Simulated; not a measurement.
FeP, a known structure type with other elements, at an estimated volume

```xyz
8
Lattice="5.8468 0.0000 0.0000 0.0000 5.2755 0.0000 0.0000 0.0000 3.2716" Properties=species:S:1:pos:R:3 pbc="T T T"
Fe    1.1109    0.0528    0.8179
Fe    4.7359    5.2227    2.4537
Fe    4.0343    2.5850    2.4537
Fe    1.8125    2.6905    0.8179
P     3.3911    1.0551    0.8179
P     2.4557    4.2204    2.4537
P     0.4677    1.5826    2.4537
P     5.3790    3.6928    0.8179
```

The numbers come from plane-wave PAW DFT: PBE, no spin polarisation, 420 eV, 6×7×10 Γ-centred k points, gaussian occupations (width 0.1273 eV). Nothing was relaxed.

Electronic structure: It is a metal, with about 11 states/eV a cell as the mean within 0.25 eV of the Fermi level, mostly Fe d (91 %).
Formation energy: -0.49 eV an atom against the elements' usual phases (free molecules for gases, crystals otherwise, with no correction for O₂ or N₂), so it is bound against them; other compounds may still compete. Relaxing would lower it.
Charges: Bader charges in e: Fe +0.40, P -0.40. In the mean Fe gives up most and P takes most.
Stress: The pressure is -17.3 GPa (compression positive), so with the atoms held at these fractions the cell would first shrink; the forces are large, so a full relaxation may end otherwise. The principal stresses -19.1, -17.2, -15.8 GPa differ, so its shape would change too.
Forces: The largest is on Fe2 (and as large on other atoms): 0.96 eV/Å, components (-0.89, 0.36, 0.00). It makes 112° with the line to a nearest neighbour, P7 at 2.27 Å.

Origin: a known structure type with other elements, at an estimated volume, so it need not be a known compound. Caveats: no spin polarisation, so a magnetic state may lie lower; atoms or cell far from equilibrium.

Run time: the run behind this (8 atoms in its input) took 2.3 min of wall time on one thread (processor not recorded). The program was a development build.
